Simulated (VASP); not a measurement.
**From an unnamed-code input to VASP: YN (rocksalt)**

Unnamed-code input

```yaml
crystal:
  lattice:
    - [0.0, 2.4480481427, 2.4480481427]
    - [2.4480481427, 0.0, 2.4480481427]
    - [2.4480481427, 2.4480481427, 0.0]
  atoms:
    - { symbol: "Y", position: [0.0, 0.0, 0.0] }
    - { symbol: "N", position: [0.5, 0.5, 0.5] }
kpoints:
  mp_grid: { grid: [10, 10, 10] }
  band_path:
    path:
      - [0.0, 0.0, 0.0]
      - [0.5, 0.0, 0.5]
      - [0.625, 0.25, 0.625]
      - [0.375, 0.375, 0.75]
      - [0.5, 0.5, 0.5]
      - [0.5, 0.25, 0.75]
      - [0.0, 0.5, 0.5]
    npoints: 1
hamiltonian:
  xc: r2scan
scf:
  occupations: { method: fixed }
  n_extra_bands: 4
output:
  forces: true
  stress: true
  eigenvalues: true
  write_density: true
  write_potential: true
  elf: true
  volumetric_format: npy
```

Question: Translate this input to VASP.

Answer: 

INCAR

```
ALGO = Normal
SIGMA = 0.01
IBRION = -1
LASPH = .TRUE.
LREAL = .FALSE.
NBANDS = 15
LELF = .TRUE.
LCHARG = .TRUE.
NSW = 0
NELM = 120
ISIF = 2
ENCUT = 520
METAGGA = R2SCAN
PREC = Accurate
ISMEAR = 0
EDIFF = 1E-7
LWAVE = .FALSE.
```

KPOINTS

```
KPOINTS created by Atomic Simulation Environment
0
Gamma
10 10 10
0 0 0
```

KPOINTS_OPT

```
special points
7
Reciprocal
0.0000000000 0.0000000000 0.0000000000 1
0.5000000000 0.0000000000 0.5000000000 1
0.6250000000 0.2500000000 0.6250000000 1
0.3750000000 0.3750000000 0.7500000000 1
0.5000000000 0.5000000000 0.5000000000 1
0.5000000000 0.2500000000 0.7500000000 1
0.0000000000 0.5000000000 0.5000000000 1
```

POSCAR

```
Y  N
 1.0000000000000000
     0.0000000000000000    2.4480481426657112    2.4480481426657112
     2.4480481426657112    0.0000000000000000    2.4480481426657112
     2.4480481426657112    2.4480481426657112    0.0000000000000000
 Y   N
   1   1
Cartesian
  0.0000000000000000  0.0000000000000000  0.0000000000000000
  2.4480481426657112  2.4480481426657112  2.4480481426657112
```

VASP ran with the recommended PBE PAW datasets (16 valence electrons in the cell). Other inputs would serve too.

|  | unnamed code | VASP |
| --- | --- | --- |
| gap between bands v and c | 0.58 eV | 0.60 eV |
| least direct gap | 0.98 eV | 1.00 eV |
| pressure | 0.0 GPa | 0.0 GPa |

The two codes use different PAW datasets and cutoffs. VASP's cell holds 16 valence electrons and the unnamed code's 16. The unnamed code's stress includes a Pulay correction; VASP's doesn't.

Timing: a run of the r2SCAN single point behind this (2 atoms in its input) took 1.7 min of wall time on one MPI rank of Intel Xeon Platinum 8488C. Launch command: `mpirun -np 1 vasp_std`. The host was shared with other jobs.
